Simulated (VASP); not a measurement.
The system is Cr.

```
Cr
1.0
     1.41184    0.81513    1.82316
    -1.41184    0.81513    1.82316
     0.00000   -1.63026    1.82316
Cr
1
Direct
  0.00000 0.00000 0.00000
```

The cell was built by a generator and needn't be a form met in nature.

- Program: VASP 6.6.1
- Task: relaxation of cell and atoms
- Functional: PBE
- Potentials or basis: VASP PAW PBE potentials, release 64 (Cr_pv)
- Cutoff: 600 eV
- k mesh: 9 × 9 × 9
- Occupations: gaussian, width 0.1 eV
- Spin: no spin polarisation

At the start: pressure -11.3 GPa; volume 12.59 Å³/atom.

Problem. Where does the relaxation end?

Solution. Over 4 steps the energy falls by 39.7 meV/atom and the volume is 11.88 Å³/atom (-5.6 %); space group R-3m (No. 166, to 0.05 Å).

Step by step:
| step | energy change (eV) | largest force (eV/Å) | pressure (GPa) | volume (Å³) |
| --- | --- | --- | --- | --- |
| 1 | 0.0000 | 0.0000 | -11.25 | 12.59 |
| 2 | 0.0124 | 0.0000 | 20.76 | 11.04 |
| 3 | -0.0336 | 0.0000 | 1.43 | 11.84 |
| 4 | -0.0397 | 0.0000 | 0.20 | 11.88 |

Final structure:
```cif
data_structure
_symmetry_space_group_name_H-M 'P 1'
_symmetry_Int_Tables_number 1
_cell_length_a 2.4259
_cell_length_b 2.4259
_cell_length_c 2.4259
_cell_angle_alpha 68.374
_cell_angle_beta 68.374
_cell_angle_gamma 68.374
_cell_volume 11.88
loop_
_atom_site_label
_atom_site_type_symbol
_atom_site_fract_x
_atom_site_fract_y
_atom_site_fract_z
_atom_site_occupancy
Cr1 Cr 0.00000 0.00000 0.00000 1
```

Caveat: the run has no spin polarisation.

Cost: the PBE cell relaxation behind this took 46 s (wall time) on one MPI rank of AMD EPYC 7R43 (Zen 3). Launch command: `mpirun -np 1 vasp_std > vasp.out`. The host was shared with other jobs, which can slow a run.
